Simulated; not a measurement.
Level of theory: DFT PBE, scalar-relativistic, plane waves, PAW. Settings: cutoff 420 eV, Γ-centred meshes spaced at most about 0.3 Å⁻¹, and about 0.25 Å⁻¹ or finer for metals (2π included), Gaussian smearing. No spin polarisation in the final relaxations.

These are static total energies at zero pressure. All come from trial cells, and lower structures may exist.

**Question.** These unrelaxed guesses for Zr₃SiF₂ are each relaxed within their symmetry. Order them by the energy at which they end, lowest first.
1.

```xyz
12
Lattice="4.9838 0.0000 0.0000 -2.4919 4.3161 0.0000 0.0000 0.0000 8.2572" Properties=species:S:1:pos:R:3 pbc="T T T"
Zr    0.0000    1.4890    6.1929
Zr    1.2024    3.5716    6.1929
Zr   -1.2024    3.5716    6.1929
Zr    2.4919    2.8271    2.0643
Zr    1.2895    0.7445    2.0643
Zr    3.6943    0.7445    2.0643
Si    0.0000    0.0000    0.0000
Si    0.0000    0.0000    4.1286
F     2.4919    1.4387    7.7338
F     0.0000    2.8774    0.5234
F     0.0000    2.8774    3.6052
F     2.4919    1.4387    4.6520
```

2.

```xyz
6
Lattice="5.3489 0.0000 0.0000 -2.6744 4.6323 0.0000 0.0000 0.0000 3.5277" Properties=species:S:1:pos:R:3 pbc="T T T"
Zr    1.3372    2.3161    1.7639
Zr    2.6744    0.0000    1.7639
Zr   -1.3372    2.3161    1.7639
Si    0.0000    0.0000    0.0000
F     2.6744    1.5441    0.0000
F     0.0000    3.0882    0.0000
```

3.

```xyz
6
Lattice="4.5656 0.0000 0.0000 -2.2828 3.9539 0.0000 0.0000 0.0000 5.4450" Properties=species:S:1:pos:R:3 pbc="T T T"
Zr    0.0000    2.6359    3.9656
Zr    2.2828    1.3180    1.4794
Zr    0.0000    0.0000    0.0000
Si    0.0000    0.0000    2.7225
F     0.0000    2.6359    1.2715
F     2.2828    1.3180    4.1735
```

4.

```xyz
6
Lattice="2.5940 1.4976 4.1526 -2.5940 1.4976 4.1526 0.0000 -2.9953 4.1526" Properties=species:S:1:pos:R:3 pbc="T T T"
Zr   -1.2970    0.7488    2.0763
Zr    1.2970    0.7488    2.0763
Zr    0.0000   -1.4976    2.0763
Si    0.0000    0.0000    0.0000
F     0.0000    0.0000    7.7801
F     0.0000    0.0000    4.6778
```

**Answer.** 3 (ends in P-3m1, 0 meV/atom), 1 (ends in P6_3/mmc, 0.39 eV/atom), 4 (ends in R-3m, 0.45 eV/atom), 2 (ends in P6/mmm, 0.70 eV/atom).

A magnetic state wasn't ruled out in cells without spin, among them P6_3/mmc. Cells relaxed within their symmetry can be saddle points. Some types were kept out of the candidates beforehand, so the set may lack a known form.

Time and hardware: 4 of the runs behind this (PBE cell relaxation; inputs of 6 to 12 atoms) took 2.1 to 10 min of wall time each, on one thread of AMD EPYC 7R43 (Zen 3). Launch command: `dft run input.yaml --threads 1 --pin off --max-ram 2560MiB --backend cpu --events-out ev --progress --plain --runs-dir out`. The hosts were shared, and the program was a development build.
